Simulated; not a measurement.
An input (plane waves, PAW) for ZrGeSe (PbFCl-type structure) that has something wrong with it:

```yaml
crystal:
  lattice:
    - [3.7161550456, 0.0, 0.0]
    - [0.0, 3.7161550456, 0.0]
    - [0.0, 0.0, 8.3844334096]
  atoms:
    - { symbol: Zr, position: [0.5, 0.0, 0.260654867] }
    - { symbol: Zr, position: [0.0, 0.5, 0.739345133] }
    - { symbol: Ge, position: [0.0, 0.0, 0.0] }
    - { symbol: Ge, position: [0.5, 0.5, 0.0] }
    - { symbol: Se, position: [0.5, 0.0, 0.6230400062] }
    - { symbol: Se, position: [0.0, 0.5, 0.3769599938] }
basis:
  ecutwfc: 500
  ecutrho_ratio: 4
kpoints:
  mp_grid: { grid: [8, 8, 4] }
hamiltonian:
  xc: r2scan
scf:
  occupation: { method: gaussian, width: 0.05 }
  max_iter: 75
output:
  forces: true
  stress: true
```

Launched as:
```sh
dft run input.yaml --threads 4 --pin off --max-ram 7168MiB --backend cpu --events-out ev --progress --plain --runs-dir out
```

Problem. What is wrong with it?

Solution. A misspelt key. Against the sound input: scf.occupations: "occupations" → "occupation" (the cap on iterations is only a precaution).

What the program printed:

```
Error: YAML parse error: error: line 21 column 3: unknown field `occupation`, expected one of max_iter, algorithm, n_extra_bands, self_checks, convergence, lower_state_search, omitted_lower_state_checks, lower_solution_reach, mixing, occupations, eigensolver, initial_density, exx
  --> <input>:21:3
   |
```

The input was refused before any iteration. Run time: 0.02 s on 4 threads of Arm Neoverse V2, with other jobs on the host, peak memory 0.022 GiB. The run before the change (r²SCAN, 500 eV, 8×8×4 mesh) gave:

```tsv
run	P (GPa)	gap on the mesh (eV)	cell moment (μB)	largest force component (eV/Å)
sound	0.0	metal	–	0.006
```

The start was a prototype's sites filled with these elements; the Crystallography Open Database holds the compound in this structure.
